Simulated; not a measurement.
A single layer of LuSeI after relaxation:

```yaml
crystal:
  lattice:
    - [4.09755, 0.00000, 0.00000]
    - [-2.04877, 3.54858, 0.00000]
    - [0.00000, 0.00000, 32.00000]
  periodic: [true, true, false]
  atoms:
    - { symbol: Lu, position: [0.00000, 0.00000, 0.50753] }
    - { symbol: Se, position: [0.33333, 0.66667, 0.54864] }
    - { symbol: I, position: [0.66667, 0.33333, 0.44383] }
```

All numbers below come from DFT PBE+D3(BJ), scalar-relativistic, plane waves, PAW. Settings: cutoff 420 eV, Γ-centred mesh 6×6×1 on the computed 3-atom cell, Gaussian smearing of 0.02 eV; no spin polarisation. The sheet is isolated along c (Coulomb cut-off).

* Band gap on the sampled k points: 2.84 eV
* Least direct gap: 3.43 eV
* Ionisation potential from the Kohn-Sham band edge: 6.74 eV (top face), 5.76 eV (bottom face)
* Electron affinity from the Kohn-Sham band edge: 3.90 eV (top face), 2.92 eV (bottom face)
* Bader charges (e): Lu1 1.81, Se2 -1.14, I3 -0.66

Spin-orbit coupling is left out, which matters for the bands of heavy elements. The sheet is a generated trial structure of the 1T type, which may not exist.

Run time: the PBE+D3(BJ) single point behind this (3 atoms in its input) needed 30 s (wall time) on 4 threads of Arm Neoverse V1, with a peak memory of 1 GiB. The command was `dft run input.yaml --threads 4 --pin off --max-ram 10240MiB --backend cpu --events-out ev --progress --plain --runs-dir out`. The host was shared with other jobs. The program was a development build.
